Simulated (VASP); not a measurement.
## A VASP 6.6.1 single-point calculation on BeTe

INCAR

```
ICHARG = 12
EDIFF = 1E-7
ISIF = 2
LASPH = .TRUE.
PREC = Accurate
NELM = 62
LCHARG = .FALSE.
GGA = PE
LREAL = .FALSE.
SIGMA = 0.02
LWAVE = .FALSE.
NBANDS = 11
ISMEAR = -1
NSW = 0
ENCUT = 520
IBRION = -1
```

KPOINTS

```
KPOINTS created by Atomic Simulation Environment
0
Gamma
8 8 8
0 0 0
```

POSCAR

```
Be Te
 1.0000000000000000
     0.0754299633000000    2.9040535855999998    2.9040535855999998
     2.9040535855999998    0.0754299633000000    2.9040535855999998
     2.9040535855999998    2.9040535855999998    0.0754299633000000
 Be  Te
   1   1
Cartesian
  0.0058777175483593  0.0058777175483593  0.0058777175483593
  1.4650065660766405  1.4650065660766405  1.4650065660766405
```

The recommended PBE PAW datasets give the neutral cell 8 valence electrons.

Command

```
mpirun -np 1 vasp_std
```

OSZICAR

```
N       E                     dE             d eps       ncg     rms          rms(c)
DAV:   1     0.192688107679E+02    0.19269E+02   -0.32829E+03  1430   0.583E+02
DAV:   2    -0.654145068785E+01   -0.25810E+02   -0.24944E+02  1851   0.896E+01
DAV:   3    -0.768584597954E+01   -0.11444E+01   -0.11423E+01  1830   0.204E+01
DAV:   4    -0.769893410295E+01   -0.13088E-01   -0.13087E-01  1698   0.246E+00
DAV:   5    -0.769923259840E+01   -0.29850E-03   -0.29849E-03  1842   0.361E-01
DAV:   6    -0.769924038829E+01   -0.77899E-05   -0.77898E-05  1741   0.481E-02
DAV:   7    -0.769924065472E+01   -0.26643E-06   -0.26645E-06  1873   0.796E-03
DAV:   8    -0.769924066399E+01   -0.92722E-08   -0.92346E-08  1600   0.130E-03
   1 F= -.76992407E+01 E0= -.76992407E+01  d E =-.137668E-10
```

It converged. Results: gap between bands v and c on the k mesh 2.04 eV; least direct gap on the k mesh 2.96 eV; pressure 0.3 GPa. Band v is the last that the valence electrons fill when counted band by band, and c is the next.

Question: Find the fault in these files.

Answer: Density file missing or never updated. On sound settings PBE gives a gap of 1.97 eV on its mesh and a pressure of -1.7 GPa for the intended cell. This run's energy (σ→0) differs from it by -49 meV an atom.

The VASP run behind this (2 atoms in its input) needed 15 s (wall time) on one MPI rank of Intel Xeon Platinum 8488C. The host was shared, so the time is rough.
